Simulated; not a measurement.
Input

```yaml
crystal:
  lattice:
    - [0.0, 1.7832339969, 1.7832339969]
    - [1.7832339969, 0.0, 1.7832339969]
    - [1.7832339969, 1.7832339969, 0.0]
  atoms:
    - { symbol: Ni, position: [0.0, 0.0, 0.0], spin: 0.807 }
hamiltonian:
  xc: r2scan
  pseudopotentials:
    kind: paw
    paw:
      Ni: "pseudopotentials/Ni.paw"
basis:
  ecutwfc: 500
  fft_grid_basis: typed
kpoints:
  mp_grid: { grid: [25, 25, 25], shift: [0, 0, 0] }
magnetization:
  spin_polarized: true
scf:
  occupations: { method: fermi_dirac, width: 0.05 }
output:
  stress: true
```

Output

```
Engine: dft, x86_64-unknown-linux-gnu
Pseudopotentials: kind: paw
Pseudopotential: Ni, paw, valence charge 18, recommended cutoff 500 eV (meta_gga) 
Functional definition: r2SCAN
  parameter k0 = 0.174
  parameter k1 = 0.065
  parameter a1 = 4.9479
  exchange = r2scan_x(k0 = k0, k1 = k1, a1 = a1)
  correlation = r2scan_c
Crystal: 1 atoms, lattice volume = 11.341 Å³
Basis set: ecut = 500 eV, 283 PW (Γ), exchange–correlation on 80×80×80 points (64 copies of the dense FFT grid, shifted against one another)
Bands: 14, of which v1, the nominal top of the filled ones, is band 9 counted from 1 (8 counted from 0)
Symmetry: 48 space group operations
Space group: Fm-3m (ITA 225), of the structure as read, at distance tolerance 2.2e-5 Å
Magnetic group: BNS 225.116 (UNI 1618), of the structure as read, at distance tolerance 2.2e-5 Å
k-points: 455 of 15625
Non-local potential: Ni, projectors of the file, l = 0: 3, l = 1: 2, l = 2: 3, l = 3: 1
PAW form: soft (Blöchl's): semilocal exchange-correlation on the pseudo side does not see the compensation charge
PAW frozen core: Ni, regenerated for the run's functional (the file was generated under x = pbe(κ = 0.804, μ = 0.2195149727645171), c = pbe(β = 0.06672455060314922))
PAW one-centre angular grid: Ni, 590 points (default); XC on 160 Gauss nodes
Initial density: superposition of atomic densities (chi_scale 0.1, normalization cell)
Starting moments: Σ|m| = 0.807 μB on 1 of 1 site
Initial wavefunctions: pseudopotential atomic-orbital guess
Functional: x = r2scan, c = r2scan; τ floored in thin density (d = 2e-4 eV/Å³)
iter 1 solved again at ethr=1.52e-3 eV; its pass at ethr=3.10e-3 eV (dr2=2.74e-1 eV) is discarded
SCF iter   1: F=—  HF=-5844.414054 eV  |F-HF|=—  |Δ(HF+E_count)|=         —  Δρ=5.77e-2 (↑1.86e-2 ↓5.77e-2)  dr2=1.54e-1  dr2_τ=4.10e-3  dr2_m=1.34e-1  M=0.854 μB ∫|m|=0.934 μB  β_m=1.00  ethr=1.52e-3  ⟨swp⟩=3.4  Hψ=97753  notcnv=0
Mixer restart at iter 1: flushing history
SCF iter   2: F=—  HF=-5844.345474 eV  |F-HF|=—  |Δ(HF+E_count)|=         —  Δρ=9.66e-2 (↑3.90e-2 ↓9.66e-2)  dr2=2.53e-1  dr2_τ=2.63e-3  dr2_m=4.40e-1  M=1.168 μB ∫|m|=1.353 μB  β_m=1.00  ethr=8.56e-4  ⟨swp⟩=4.2  Hψ=31346  notcnv=0  defer=21
Mixer restart at iter 2: flushing history
SCF iter   3: F=—  HF=-5846.268465 eV  |F-HF|=—  |Δ(HF+E_count)|=    1.92e0  Δρ=2.15e-1 (↑8.77e-2 ↓2.15e-1)  dr2=5.74e0  dr2_τ=6.26e-3  dr2_m=4.73e-1  M=0.728 μB ∫|m|=0.933 μB  β_m=0.79  ethr=2.78e-4  ⟨swp⟩=3.7  Hψ=38135  notcnv=0  defer=280
SCF iter   4: F=—  HF=-5845.197192 eV  |F-HF|=—  |Δ(HF+E_count)|=    1.07e0  Δρ=5.28e-2 (↑2.69e-2 ↓5.28e-2)  dr2=3.17e-1  dr2_τ=1.34e-2  dr2_m=2.15e-2  M=0.916 μB ∫|m|=1.122 μB  β_m=1.00  ethr=2.78e-4  ⟨swp⟩=4.7  Hψ=44693  notcnv=0  defer=321  κ⁻¹=1.0e0(r=1)
SCF iter   5: F=—  HF=-5845.147366 eV  |F-HF|=—  |Δ(HF+E_count)|=   4.98e-2  Δρ=1.69e-2 (↑9.21e-3 ↓1.69e-2)  dr2=5.25e-2  dr2_τ=6.33e-5  dr2_m=1.93e-3  M=0.852 μB ∫|m|=1.060 μB  β_m=1.00  ethr=2.78e-4  ⟨swp⟩=3.0  Hψ=35233  notcnv=0  defer=346  κ⁻¹=7.1e-4(r=2)
SCF iter   6: F=—  HF=-5845.200294 eV  |F-HF|=—  |Δ(HF+E_count)|=   5.29e-2  Δρ=1.20e-2 (↑3.74e-3 ↓1.20e-2)  dr2=1.62e-2  dr2_τ=3.14e-5  dr2_m=2.82e-3  M=0.832 μB ∫|m|=1.038 μB  β_m=1.00  ethr=2.78e-4  ⟨swp⟩=2.0  Hψ=18627  notcnv=0  defer=344  κ⁻¹=1.7e-4(r=3)
SCF iter   7: F=—  HF=-5845.229738 eV  |F-HF|=—  |Δ(HF+E_count)|=   2.94e-2  Δρ=8.43e-3 (↑2.41e-3 ↓8.43e-3)  dr2=5.87e-3  dr2_τ=1.45e-5  dr2_m=1.95e-3  M=0.809 μB ∫|m|=1.011 μB  β_m=1.00  ethr=9.01e-5  ⟨swp⟩=2.3  Hψ=18043  notcnv=0  defer=344  κ⁻¹=1.0e-5(r=4)
SCF iter   8: F=—  HF=-5845.254475 eV  |F-HF|=—  |Δ(HF+E_count)|=   2.47e-2  Δρ=1.37e-3 (↑7.09e-4 ↓1.37e-3)  dr2=2.14e-4  dr2_τ=1.47e-6  dr2_m=2.27e-5  M=0.771 μB ∫|m|=0.960 μB  β_m=1.00  ethr=3.26e-5  ⟨swp⟩=2.2  Hψ=24717  notcnv=0  defer=344  κ⁻¹=1.7e-7(r=5)
SCF iter   9: F=—  HF=-5845.256333 eV  |F-HF|=—  |Δ(HF+E_count)|=   1.86e-3  Δρ=6.98e-4 (↑6.98e-4 ↓6.87e-4)  dr2=7.28e-6  dr2_τ=3.43e-7  dr2_m=3.54e-5  M=0.769 μB ∫|m|=0.956 μB  β_m=1.00  ethr=1.19e-6  ⟨swp⟩=2.1  Hψ=18781  notcnv=0  defer=344  κ⁻¹=1.3e-7(r=6)
SCF iter  10: F=—  HF=-5845.257177 eV  |F-HF|=—  |Δ(HF+E_count)|=   8.45e-4  Δρ=1.77e-4 (↑1.62e-4 ↓1.77e-4)  dr2=5.01e-6  dr2_τ=3.36e-8  dr2_m=4.65e-8  M=0.765 μB ∫|m|=0.949 μB  β_m=1.00  ethr=4.04e-8  ⟨swp⟩=3.0  Hψ=24277  notcnv=0  defer=347  κ⁻¹=7.5e-8(r=7)
SCF iter  11: F=—  HF=-5845.257316 eV  |F-HF|=—  |Δ(HF+E_count)|=   1.39e-4  Δρ=9.93e-5 (↑3.86e-5 ↓9.93e-5)  dr2=8.56e-7  dr2_τ=2.98e-9  dr2_m=1.94e-7  M=0.763 μB ∫|m|=0.946 μB  β_m=1.00  ethr=2.78e-8  ⟨swp⟩=2.0  Hψ=21082  notcnv=0  defer=350  κ⁻¹=8.6e-9(r=8)
SCF iter  12: F=—  HF=-5845.257316 eV  |F-HF|=—  |Δ(HF+E_count)|=   4.96e-7  Δρ=2.63e-5 (↑2.63e-5 ↓8.68e-6)  dr2=2.76e-8  dr2_τ=6.11e-10  dr2_m=1.91e-8  M=0.763 μB ∫|m|=0.946 μB  β_m=1.00  ethr=4.76e-9  ⟨swp⟩=2.2  Hψ=20525  notcnv=0  defer=351  κ⁻¹=2.6e-9(r=8)
SCF iter  13: F=—  HF=-5845.257318 eV  |F-HF|=—  |Δ(HF+E_count)|=   2.87e-6  Δρ=1.79e-5 (↑1.11e-5 ↓1.79e-5)  dr2=4.19e-8  dr2_τ=2.99e-10  dr2_m=1.85e-9  M=0.764 μB ∫|m|=0.946 μB  β_m=1.00  ethr=1.53e-10  ⟨swp⟩=2.3  Hψ=22234  notcnv=0  defer=350  κ⁻¹=2.5e-8(r=8)
SCF iter  14: F=—  HF=-5845.257319 eV  |F-HF|=—  |Δ(HF+E_count)|=   9.22e-7  Δρ=8.85e-6 (↑3.89e-6 ↓8.85e-6)  dr2=8.87e-9  dr2_τ=4.87e-11  dr2_m=9.54e-10  M=0.764 μB ∫|m|=0.947 μB  β_m=1.00  ethr=1.53e-10  ⟨swp⟩=2.0  Hψ=21341  notcnv=0  defer=350  κ⁻¹=2.2e-8(r=8)
SCF iter  15: F=-5845.257319 eV  HF=-5845.257319 eV  |F-HF|=2.78e-9  |Δ(HF+E_count)|=   9.42e-8  Δρ=1.52e-5 (↑4.11e-6 ↓1.52e-5)  dr2=2.51e-8  dr2_τ=5.12e-11  dr2_m=3.58e-9  M=0.764 μB ∫|m|=0.947 μB  ethr=4.93e-11  ⟨swp⟩=2.4  Hψ=45911  notcnv=0
SCF 1 converged in 15 iterations: F = -5845.257319 eV  dr2 = 2.51e-8
this state was not tested for a lower state beside it, because the mixer in use, unlike msr1, does not test its closes by its own steps (another_mixer; see scf.mixing.algorithm and scf.lower_state_search)
SCF converged after 15 iterations
Magnetization: 0.7637 μB (9.3818 up, 8.6182 down)
Absolute magnetization: 0.9479 μB (∫|ρ↑−ρ↓|, with the PAW one-centre terms)
Spin contamination: 0.0241 ħ² per cell (⟨S²⟩ above its minimum at these occupations)
Per-site moments (μB) at R_I (Å): [(0.8354655390674883, 1.040272902611564)]
Free energy (F): -5845.257319 eV
Harris-Foulkes:  -5845.257319 eV  (|F-HF|=2.78e-9)
Internal energy: -5845.246626 eV  (E = F + TS)
E sigma→0 (E₀):  -5845.251973 eV
Entropy (-TS):   -0.010693 eV (-10.693 meV/atom)
Fermi energy:    17.214230 eV
--- Per-component energies (eV) ---
  E_band       = -325.751104
  E_kinetic    = 280.748507
  E_local      = -3511.015069  (includes V_loc(G=0)·N_el)
  E_nonlocal   = 640.681601
  E_hartree    = 1466.149243
  E_xc         = -78.180146
  E_vxc        = -116.037069  (∫ρ·V_xc dr)
  E_paw        = -1644.480800  (= ΣΔE_a)
  E_vpaw       = -561.009586  (= ΣTr[D̂ρ^β])
  E_aug_tail   = 0.000215  (compensation charges beyond the density's cutoff)
  E_vtau       = 8.594129  (kinetic-family band-sum trace: ∫τ·v_τ [+ j·A + Jᵃ·Aᵃ] dr)
  E_ewald      = -2998.850107
  E_core_change = -0.300069  (= ΣΔE_core)
  E_smearing   = -0.010693  (= −TS)
  E_closure    = -0.000000  (closes the sum)
  Σ components = -5845.257319   (vs F -5845.257319, Δ=0.00e0)
--- Stress (GPa, compression-positive) ---
      -13.749333      -0.000000       0.000000
       -0.000000     -13.749333       0.000000
        0.000000       0.000000     -13.749333
  P = ⅓ Tr σ = -13.7493 GPa (-137.493 kbar)
```

Run time: the r2SCAN equation of state behind this needed 55 s of wall time on one thread (processor not recorded). The program was a development build.
